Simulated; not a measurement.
**LuAu (CsCl type): other levels of theory at one geometry**

The task here is to estimate one member of a computed series from the others.

Method: DFT at several levels, plane waves, PAW.

1 further run of the same task is left out (set aside as unsound or not needed).

### The starting structure

Symmetry: Pm-3m, No. 221, cubic system. Conventional cell: a = 3.535 Å, b = 3.535 Å, c = 3.535 Å, α = 90.00°, β = 90.00°, γ = 90.00°. Around Lu (site symmetry m-3m) lie 8 Au at 3.06 Å. Au (site symmetry m-3m) is surrounded by 8 Lu at 3.06 Å.

As a file:

```cif
data_structure
_symmetry_space_group_name_H-M 'Pm-3m'
_symmetry_Int_Tables_number 221
_cell_length_a 3.5352
_cell_length_b 3.5352
_cell_length_c 3.5352
_cell_angle_alpha 90.000
_cell_angle_beta 90.000
_cell_angle_gamma 90.000
_cell_volume 44.18
loop_
_atom_site_label
_atom_site_type_symbol
_atom_site_symmetry_multiplicity
_atom_site_Wyckoff_symbol
_atom_site_fract_x
_atom_site_fract_y
_atom_site_fract_z
_atom_site_occupancy
Lu1 Lu 1 a 0.00000 0.00000 0.00000 1
Au1 Au 1 b 0.50000 0.50000 0.50000 1
```

An earlier run at PBE left this cell at 22.091 Å³/atom and 0.00 GPa (10×10×10 mesh), metallic.

Levels to run: PBE+SOC; r²SCAN; PBEsol; LDA; HSE06. Hardware: 2 threads of Arm Neoverse V1, shared host.

The first run:

input.yaml

```yaml
crystal:
  lattice:
    - [3.5351945587, 0.0, 0.0]
    - [0.0, 3.5351945587, 0.0]
    - [0.0, 0.0, 3.5351945587]
  atoms:
    - { symbol: Lu, position: [0.0, 0.0, 0.0] }
    - { symbol: Au, position: [0.5, 0.5, 0.5] }
basis:
  ecutwfc: 420
  ecutrho_ratio: 4
kpoints:
  mp_grid: { grid: [10, 10, 10] }
hamiltonian:
  xc: pbe
scf:
  occupations: { method: gaussian, width: 0.05 }
output:
  forces: true
  stress: true
  eigenvalues: true
  populations: true
  hubbard: { sites: [{ species: Lu, l: f }] }
  dos: { projected: true, de: 0.02 }
  write_density: true
  write_potential: true
  elf: true
  volumetric_format: npy
magnetization:
  noncollinear: true
  spin_orbit: true
```

Command:

```sh
$ dft run input.yaml --threads 2 --pin off --max-ram 2662MiB --backend cpu --events-out ev --progress --plain --runs-dir out
```

Among the steps run: PBE+SOC; r²SCAN; PBEsol; LDA; HSE06.

One table of the session follows, with a row left open; its other results are not shown here.

```
  level  pressure (GPa)
    PBE             0.0
    LDA            -8.1
 PBEsol            -4.7
PBE+SOC            -0.8
 r²SCAN            -2.5
  HSE06               ?
```

Estimate the missing values for HSE06.

**Answer.** pressure (GPa): -0.2. In the column «pressure (GPa)» it lies between PBE+SOC (-0.8) and PBE (0.0).

The pressure runs from -8.1 GPa (LDA) to 0.0 GPa (PBE); a negative pressure means that level wants a smaller cell, a positive one a larger cell. Total energies of different levels have different zeros and can't be compared.

Caveats from the session: Warnings in the runs' records: stress scf threshold loose, stress exchange threshold loose, filled band counts differ across k points.

Wall-clock times with 2 atoms in the input: PBEsol single point, 2.8 s; LDA single point, 3 s; r2SCAN single point, 7.4 s; PBE single point, 13 s; PBE single point with spin-orbit coupling, 24 s; HSE06 single point, 46 s. They ran on 2 threads of Arm Neoverse V1. This isn't a like-for-like benchmark. The machines were shared, and the program was a development build.
